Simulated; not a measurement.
**Two runs on TlCl**

The cell was built from the rocksalt type and relaxed in the same program, and has space group Fm-3m; it needn't be a known or the stable phase.

First run: DFT, PBE, all-electron LAPW, scalar-relativistic.

Command: `dft run input.yaml --threads 1 --pin off --max-ram 2048MiB --backend cpu --events-out ev --progress --plain --runs-dir out` The run took about 15 s on 1 thread of a shared machine.

```yaml
crystal:
  lattice:
    - [0.0, 3.265508143, 3.265508143]
    - [3.265508143, 0.0, 3.265508143]
    - [3.265508143, 3.265508143, 0.0]
  atoms:
    - { symbol: Tl, position: [0.0, 0.0, 0.0] }
    - { symbol: Cl, position: [0.5, 0.5, 0.5] }
kpoints:
  mp_grid: { grid: [12, 12, 12] }
scf:
  occupations: { method: fermi_dirac, width: 0.05 }
hamiltonian:
  xc: pbe
  pseudopotentials:
    kind: all_electron
    lapw: { basis_error: 0.001 }
    dirac_shells: { Tl: ["4p", "4d"] }
output:
  forces: true
  stress: true
  eigenvalues: true
```

Result: converged; pressure 0.02 GPa; gap on the k mesh 2.56 eV; 7 SCF iterations.

No spin–orbit coupling, which matters for the heavy atoms here.

A second input differs as follows:

```diff
@@ -10,5 +10,6 @@
   mp_grid: { grid: [12, 12, 12] }
 scf:
-  occupations: { method: fermi_dirac, width: 0.05 }
+  occupations: { method: gaussian, width: 2.0 }
+  max_iter: 80
 hamiltonian:
   xc: pbe
```

Task: What is wrong with it, and what does the program do?

Result: The fault is a smearing of electronvolts. The run converged; energy at zero smearing +111.6 meV/atom from the first run; pressure 0.21 GPa; gap on the k mesh 2.62 eV; 8 SCF iterations. Such numbers aren't properties of the crystal. The log ends:
```
  atom   2  Cl     0.00000000    -0.00000000     0.00000000
  max |Σ_I F_I| component: 1.64e-31 eV/Å
--- Stress (GPa, compression-positive) ---
        0.206490       0.000000      -0.000000
        0.000000       0.206490       0.000000
       -0.000000       0.000000       0.206490
  P = ⅓ Tr σ = 0.2065 GPa (2.065 kbar)
--- Band table (eV; the first three rows and the last of 72) ---
  k-point 0: bands = ["-239.3357", "-178.2514", "-178.2514", "-178.2514", "-119.3239", "-102.6090", "-102.6072", "-102.6072", "-102.6072", "-102.6057", "-102.6057", "-102.6057", "-64.5738", "-64.5738", "-64.5738", "-8.2188", "-4.1464", "-4.1464", "-4.1464", "-4.1278", "-4.1278", "1.6260", "3.7643", "3.7643", "3.7643", "12.3565", "12.3565", "12.3565", "14.4762", "14.4762", "14.4762", "15.0550", "16.1816", "16.4099", "16.4099", "23.4489", "23.4489", "23.4489"]
  k-point 1: bands = ["-239.3357", "-178.2514", "-178.2514", "-178.2514", "-119.3239", "-102.6090", "-102.6072", "-102.6072", "-102.6072", "-102.6057", "-102.6057", "-102.6057", "-64.5738", "-64.5738", "-64.5738", "-8.2099", "-4.1464", "-4.1450", "-4.1450", "-4.1292", "-4.1292", "1.5400", "3.7729", "3.7729", "3.8839", "11.7616", "12.1342", "12.1342", "14.3774", "14.6154", "14.6154", "15.6119", "16.6876", "16.6972", "16.6972", "22.8335", "23.2083", "23.2083"]
  k-point 2: bands = ["-239.3357", "-178.2514", "-178.2514", "-178.2514", "-119.3239", "-102.6090", "-102.6072", "-102.6072", "-102.6072", "-102.6057", "-102.6057", "-102.6057", "-64.5738", "-64.5738", "-64.5738", "-8.1854", "-4.1462", "-4.1442", "-4.1442", "-4.1299", "-4.1299", "1.3378", "3.7971", "3.7971", "4.1853", "10.7171", "11.6520", "11.6520", "14.1991", "14.9542", "14.9542", "16.6723", "17.4434", "17.4434", "17.9011", "21.7409", "22.4964", "22.4964"]
  k-point 71: bands = ["-239.3357", "-178.2514", "-178.2514", "-178.2514", "-119.3239", "-102.6090", "-102.6072", "-102.6072", "-102.6072", "-102.6057", "-102.6057", "-102.6057", "-64.5738", "-64.5738", "-64.5738", "-8.0858", "-4.1344", "-4.1344", "-4.1342", "-4.0982", "-4.0553", "1.5600", "3.0154", "3.0154", "4.5803", "9.9815", "10.5310", "10.5310", "15.2806", "15.2806", "17.6047", "18.7523", "18.9753", "20.0823", "20.7235", "20.7235", "22.1783", "23.1804"]
```
